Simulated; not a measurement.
Below is a relaxed structure of HfSn₃Se₈. The cell was found from a structure generator's guess, not taken from experiment.

Level of theory: DFT PBE, scalar-relativistic, plane waves, PAW. Cutoff 420 eV, Γ-centred mesh, Gaussian smearing, no spin polarisation.

```yaml
crystal:
  lattice:
    - [3.84656, 0.00000, 0.00000]
    - [-1.92328, 3.33122, 0.00000]
    - [0.00000, 0.00000, 28.02344]
  atoms:
    - { symbol: Hf, position: [0.00000, 0.00000, 0.50000] }
    - { symbol: Sn, position: [0.00000, 0.00000, 0.00000] }
    - { symbol: Sn, position: [0.00000, 0.00000, 0.25003] }
    - { symbol: Sn, position: [0.00000, 0.00000, 0.74997] }
    - { symbol: Se, position: [0.66667, 0.33333, 0.19281] }
    - { symbol: Se, position: [0.66667, 0.33333, 0.44490] }
    - { symbol: Se, position: [0.66667, 0.33333, 0.69275] }
    - { symbol: Se, position: [0.66667, 0.33333, 0.94278] }
    - { symbol: Se, position: [0.33333, 0.66667, 0.05722] }
    - { symbol: Se, position: [0.33333, 0.66667, 0.30725] }
    - { symbol: Se, position: [0.33333, 0.66667, 0.55510] }
    - { symbol: Se, position: [0.33333, 0.66667, 0.80719] }
```

Energies over the elements count from the elements' standard structures at the same level, with no fitted energy shifts. The references include grey tin.

(1) Find its symmetry and describe it.

(2) What is its formation energy per atom?

(3) Is it a metal?

Answers

(1) P-3m1 (No. 164), with Hf and Sn ordered on cadmium iodide sites. Conventional cell: a = 3.847 Å, c = 28.023 Å. Hf has 6 Se at 2.70 Å; Sn on a site of symmetry -3m is surrounded by 6 Se at 2.74 Å; Sn on a site of symmetry 3m has 6 Se at 2.74 Å; Se on its first site is surrounded by 3 Sn at 2.74 Å; 3 more sites not described.

(2) −0.590 eV/atom. A negative formation energy is needed for stability but isn't enough: competing phases decide.

(3) No, the gap on the 12×12×2 mesh is 0.45 eV.

The last run used a 12×12×2 mesh (in the run's order of axes) for its 12-atom cell and Gaussian smearing of 0.02 eV. Weakly bound directions are ill-defined at this level, which has no dispersion term. These runs have no spin–orbit coupling, which can matter for Hf. Kohn–Sham gaps at this level usually fall short of measured ones. The reference form of Se is held partly by dispersion forces, which this level lacks. Symmetry constrained the relaxation, so the result can be a saddle point.

Wall-clock times with 12 atoms in the input, where recorded: PBE single point, 4.5 s; PBE cell relaxation, 55 s. They ran on 4 threads of Arm Neoverse V2. Launch command: `dft run input.yaml --threads 4 --pin off --max-ram 8192MiB --backend cpu --events-out ev --progress --plain --runs-dir out`. The times give a sense of scale, and aren't a controlled comparison. The hosts were shared, and the program was a development build.
